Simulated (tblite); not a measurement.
Settings test, tblite on MgCdTe2

Simulated with tblite 0.8.0. This is a test of settings. The cell was built from a prototype and was relaxed with r2SCAN in plane waves (unnamed code). It may be hypothetical. All runs are without spin polarisation.

Space group R3m (No. 160), trigonal; conventional cell a = 4.609 Å, c = 22.510 Å, 34.51 Å³ an atom. Mg has 4 Te at 2.80 Å; Cd has 4 Te at 2.84 Å; Te has 3 Mg at 2.80 Å and 1 Cd at 2.84 Å; Te has 1 Mg at 2.80 Å and 3 Cd at 2.84 Å.

The base run uses GFN2-xTB on a cluster of 108 atoms.

```python
import json
from ase import Atoms
from ase.build import make_supercell
from ase.units import Bohr, GPa, Hartree
from tblite.interface import Calculator

atoms = Atoms(['Mg', 'Cd', 'Te', 'Te'],
              cell=[[2.30468539, 1.33061073, 7.50317133], [-2.30468539, 1.33061073, 7.50317133], [0.0, -2.66122146, 7.50317133]],
              scaled_positions=[[1.000827069, 0.000827069, 0.000827069], [0.499468956, 0.499468956, 0.499468956], [0.373318852, 0.373318852, 0.373318852], [0.876385122, 0.876385122, 0.876385122]],
              pbc=True)
cluster = make_supercell(atoms, [[0, 3, -3], [3, -3, 0], [-1, -1, -1]])
calc = Calculator('GFN2-xTB', cluster.numbers, cluster.positions / Bohr, lattice=cluster.cell[:] / Bohr, periodic=cluster.pbc)
calc.set('temperature', 0.02 / Hartree)
calc.set('max-iter', 150)
res = calc.singlepoint()
levels = res.get('orbital-energies') * Hartree
nv = round(res.get('orbital-occupations').sum() / 2)
cells = len(cluster) // len(atoms)
out = {'energy_per_cell': res.get('energy') * Hartree / cells, 'homo': levels[nv - 1], 'lumo': levels[nv],
       'stress': (-res.get('virial') * Hartree / cluster.get_volume() / GPa).tolist(), 'charges': res.get('charges')[:len(atoms)].tolist(), 'electrons': 2 * nv / cells}
json.dump(out, open('results.json', 'w'))
for key, value in out.items():
    print(key, value)
```

Command: `python run.py`. It took 16 s on 1 thread of Arm Neoverse V1, with other jobs on the host, peak memory 0.19 GiB.

It converged with a gap of 1.60 eV and a pressure of 0.91 GPa (positive in compression). xTB was fitted to molecules, so gaps, charges and pressures of solids can be far off.

Each further run moved one setting: temperature (electronic temperature in eV); accuracy (scale of the thresholds); mixer-damping (damping of the charge mixer); cluster (size of the cluster in conventional cells). Changes are from the base run, which isn't itself converged in every setting; energies of another Hamiltonian, functional, basis or charge aren't compared, and those at a high electronic temperature are mostly its entropy term.

```tsv
setting	how it ended	gap change (eV)	energy change (meV/atom)	pressure change (GPa)	time (s)
temperature = 0.3	converged	0.05	-3.2	0.19	18
accuracy = 10.0	converged	0.00	0.0	0.00	14
mixer-damping = 0.7	converged	0.00	0.0	0.00	21
temperature = 2.0 (poor on purpose)	converged	0.40	-1811.3	8.44	39
cluster = 1x1x1 (poor on purpose)	not converged	–	–	–	1.8
```

accuracy = 10.0 changes nothing that matters here. mixer-damping = 0.7 changes nothing that matters here. With cluster = 1x1x1 the cycle ended unconverged.

The end of the log, shortened, for cluster = 1x1x1:

```
    142     -20.92120171668  -1.4290107E-01   1.6374578E-01
    143     -20.91804664083   3.1550759E-03   1.5494800E-01
    144     -21.02324222468  -1.0519558E-01   1.3981995E-01
    145     -20.96477069865   5.8471526E-02   1.4688829E-01
    146     -20.94909250423   1.5678194E-02   1.4906902E-01
    147     -21.07243173575  -1.2333923E-01   1.3163271E-01
    148     -21.06203922088   1.0392515E-02   1.3386456E-01
    149     -21.08249479221  -2.0455571E-02   1.2946128E-01
    150     -20.99139174598   9.1103046E-02   1.4051156E-01
------------------------------------------------------------
 total:                                   1.050 sec
tblite.exceptions.TBLiteRuntimeError: SCF not converged in 150 cycles
```

Spin-orbit coupling is left out, which matters wherever the heavy atoms make up the band edges.
